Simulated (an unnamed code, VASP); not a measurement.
Given: the input of a run of the unnamed code on HfN.

File input.yaml:

```yaml
crystal:
  lattice:
    - [2.8622057106, 0.0, 0.0]
    - [0.0, 2.8622057106, 0.0]
    - [0.0, 0.0, 2.8622057106]
  atoms:
    - { symbol: Hf, position: [0.5, 0.5, 0.5] }
    - { symbol: "N", position: [0.0, 0.0, 0.0] }
hamiltonian:
  xc: pbe
  pseudopotentials: { kind: paw }
kpoints:
  mp_grid: { grid: [9, 9, 9] }
scf:
  occupations: { method: fermi_dirac, width: 0.05 }
output:
  forces: true
  stress: true
  eigenvalues: true
```

Potentials or basis: unnamed-code PAW.

Launch:

```console
$ dft run input.yaml --threads 2 --pin off --max-ram 5632MiB --backend cpu --events-out ev --progress --plain --runs-dir out
```

Problem. Set up the same calculation for VASP 6.6.1. Potentials there: VASP PAW PBE potentials, release 64 (Hf_pv, N).

Solution. As run (the cutoff follows the program's own potentials):

Contents of INCAR:

```
PREC     = Accurate       # precision mode
ENCUT    = 520            # plane-wave cutoff, eV
EDIFF    = 1E-6           # SCF threshold, eV
ISMEAR   = -1             # smearing method
SIGMA    = 0.05           # smearing width, eV
LREAL    = F              # projectors in reciprocal space
LASPH    = T              # aspherical terms in the spheres
NELM     = 100            # most SCF steps
ALGO     = Fast           # electronic algorithm
ISIF     = 2              # what is computed and relaxed
LWAVE    = F              # write WAVECAR
LCHARG   = T              # write CHGCAR
GGA      = PE             # functional
LELF     = T              # ELF
LVHAR    = T            
NBANDS   = 14             # bands
```

KPOINTS

```
regular mesh
0
Gamma
  9 9 9
```

Contents of POSCAR:

```
HfN
1.0
    2.8622057106      0.0000000000      0.0000000000
    0.0000000000      2.8622057106      0.0000000000
    0.0000000000      0.0000000000      2.8622057106
Hf N
1 1
Direct
    0.5000000000      0.5000000000      0.5000000000
    0.0000000000      0.0000000000      0.0000000000
```

Potentials or basis: VASP PAW PBE potentials, release 64 (Hf_pv, N).

Run with:

```bash
$ cat potpaw_PBE.64/Hf_pv/POTCAR potpaw_PBE.64/N/POTCAR > POTCAR
$ mpirun -np 1 vasp_std > vasp.out
```

Both were run:

|  | VASP | unnamed code | unnamed code less VASP |
| --- | --- | --- | --- |
| gap on the k mesh at the Fermi level (eV) | none | none | - |
| pressure (GPa) | -10.7 | -8.3 | +2.36 |

A gap of «none» marks a metal or a gap that the smearing closes. The two sets of potentials don't hold the same shells in valence.

Caveats: the pressure holds a Pulay correction of +0.4 GPa for the finite cutoff (unnamed code). The runs have no spin-orbit coupling, so splittings on Hf are missing.

Time and hardware:

- unnamed code: 0.81 s of wall time on 2 threads of an Intel Xeon at 2.7 GHz, started by `dft run input.yaml --threads 2 --pin off --max-ram 5632MiB --backend cpu --events-out ev --progress --plain --runs-dir out`.

Each run was timed once on a host shared with other jobs, which can slow it. A run may also have computed things that aren't shown. The unnamed code was a development build.
